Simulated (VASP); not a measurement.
Set up this calculation in VASP 6.6.1, as the native input.

| Item | Value |
| --- | --- |
| Task | single point |
| Functional | PBE |
| Potentials or basis | VASP PAW PBE potentials, release 64 (H, Cl) |
| Cutoff | 520 eV |
| k mesh | 3 × 3 × 5 |
| Occupations | gaussian, width 0.02 eV |
| Spin | no spin polarisation |
| Dipole correction | no |
| Further INCAR settings | ALGO = Fast; EDIFF = 1e-07; NBANDS = 26 |

The structure of HCl (a cell with a defect) lies in POSCAR:

```
HCl
1.0
   -2.6918630000      2.6892000000      5.3821080000
    2.6868600000     -2.6888760000      5.3794440000
    2.6894950000      2.6891720000     -0.0011700000
H Cl
4 4
Direct
    0.9658150000      0.9977080000      0.0560410000
    0.0397540000      0.4601190000      0.4932720000
    0.4607780000      0.0144800000      0.4697820000
    0.2430670000      0.1823140000      0.9597920000
    0.4801850000      0.5283570000      0.0674910000
    0.2371990000      0.6815930000      0.3998700000
    0.7809320000      0.2580880000      0.4841180000
    0.7389600000      0.7816870000      0.8846610000
```

The cell was built by a generator and needn't be a form met in nature.

The input as run:

INCAR

```
SYSTEM = HCl
PREC = Accurate ; ENCUT = 520
EDIFF = 1E-7 ; ISMEAR = 0
SIGMA = 0.02 ; LREAL = .False.
LASPH = .True. ; NELM = 80
ALGO = Fast ; ISIF = 2
LWAVE = .False. ; LCHARG = .False.
GGA = PE ; NBANDS = 26
```

KPOINTS

```
regular mesh
0
Gamma
  3 3 5
  0 0 0
```

Potentials or basis: VASP PAW PBE potentials, release 64 (H, Cl).

Run with:

```console
$ cat potpaw_PBE.64/H/POTCAR potpaw_PBE.64/Cl/POTCAR > POTCAR
$ mpirun -np 1 vasp_std > vasp.out
```

Results of the run:

```yaml
Pressure: -3.8 GPa
Largest_force: 2.376 eV/Å
Band_gap_on_the_k_mesh: 0.30 eV, indirect (least direct gap 0.33 eV)
```

Wall time 84 s on 1 thread of Intel(R) Xeon(R) Platinum 8375C CPU @ 2.90GHz (Ice Lake) (shared host), peak memory 0.27 GiB.
